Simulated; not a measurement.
Ga, beta-Sn type: geometry optimisation

Computed with DFT, PBE, plane waves (420 eV) with PAW, scalar-relativistic.

k-point mesh 12×12×8, Fermi-Dirac smearing 0.1 eV, no spin polarisation. Cell and atoms relax.

Starting structure:

```yaml
crystal:
  lattice:
    - [-2.6609524053, 2.6609524053, 1.4528800133]
    - [2.6609524053, -2.6609524053, 1.4528800133]
    - [2.6609524053, 2.6609524053, -1.4528800133]
  atoms:
    - { symbol: Ga, position: [0.0, 0.0, 0.0] }
    - { symbol: Ga, position: [0.75, 0.25, 0.5] }
hamiltonian:
  xc: pbe
  pseudopotentials:
    kind: paw
    paw:
      Ga: "pseudopotentials/Ga.paw"
basis:
  ecutwfc: 420
  fft_grid_basis: typed
kpoints:
  mp_grid: { grid: [12, 12, 8], shift: [0, 0, 0] }
magnetization:
  spin_polarized: false
scf:
  occupations: { method: fermi_dirac, width: 0.1 }
relax:
  max_steps: 60
  f_tol: 0.01
  cell: {}
```

Q: The pressure at the start is -1.8 GPa. By how much does the volume change?

A: From 20.57 to 19.47 Å³ per atom, -5.4 %. The final cell has a = 2.808 Å, b = 6.897 Å, c = 4.077 Å, β = 99.49°.

The cell has left the beta-Sn structure type; it ends in C2/c.

Q: How much energy does the relaxation gain?

A: 34.2 meV per atom.

The k-point mesh keeps fewer symmetry operations than the starting structure has, so the cell can leave it.

Timing: the PBE relaxation behind this (2 atoms in its input) took 5.8 min of wall time on one thread of Intel Xeon Platinum 8259CL (Skylake/Cascade Lake). Launch command: `dft run input.yaml --threads 1 --pin off --max-ram 3584MiB --backend cpu --events-out ev --progress --plain --runs-dir out`. The host was shared, so the time is rough. The program was a development build.
